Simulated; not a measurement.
**Na2S (P6_3mc) at 2 levels of theory**

One geometry, relaxed with PBE; plane waves with PAW potentials, scalar-relativistic. No spin polarisation. Gaps are the least over mesh and band path; pressure is positive in compression.

```cif
data_structure
_symmetry_space_group_name_H-M 'P6_3mc'
_symmetry_Int_Tables_number 186
_cell_length_a 4.5435
_cell_length_b 4.5435
_cell_length_c 7.7231
_cell_angle_alpha 90.000
_cell_angle_beta 90.000
_cell_angle_gamma 120.000
_cell_volume 138.07
loop_
_atom_site_label
_atom_site_type_symbol
_atom_site_symmetry_multiplicity
_atom_site_Wyckoff_symbol
_atom_site_fract_x
_atom_site_fract_y
_atom_site_fract_z
_atom_site_occupancy
Na1 Na 2 a 0.00000 0.00000 0.96170 1
Na2 Na 2 b 0.33333 0.66667 0.70698 1
S1 S 2 b 0.33333 0.66667 0.33132 1
```

```csv
level,cutoff (eV),k mesh,gap (eV),pressure (GPa)
PBE,420,6×6×4,2.09,0.0
```

Q: What comes out on the same cell with r2SCAN?

A:
```csv
level,cutoff (eV),k mesh,gap (eV),pressure (GPa)
r2SCAN,500,6×6×4,2.70,-0.8
```

The cell was relaxed from a distorted copy of a database structure.

Wall time of the runs with 6 atoms in the input, where recorded: PBE cell relaxation, 63 s; PBE single point, 1.7 min; r2SCAN single point, 2.4 min. They ran on one thread of Arm Neoverse V1. The times give a sense of scale, and aren't a controlled comparison. The hosts were shared, so the times are rough. The program was a development build.
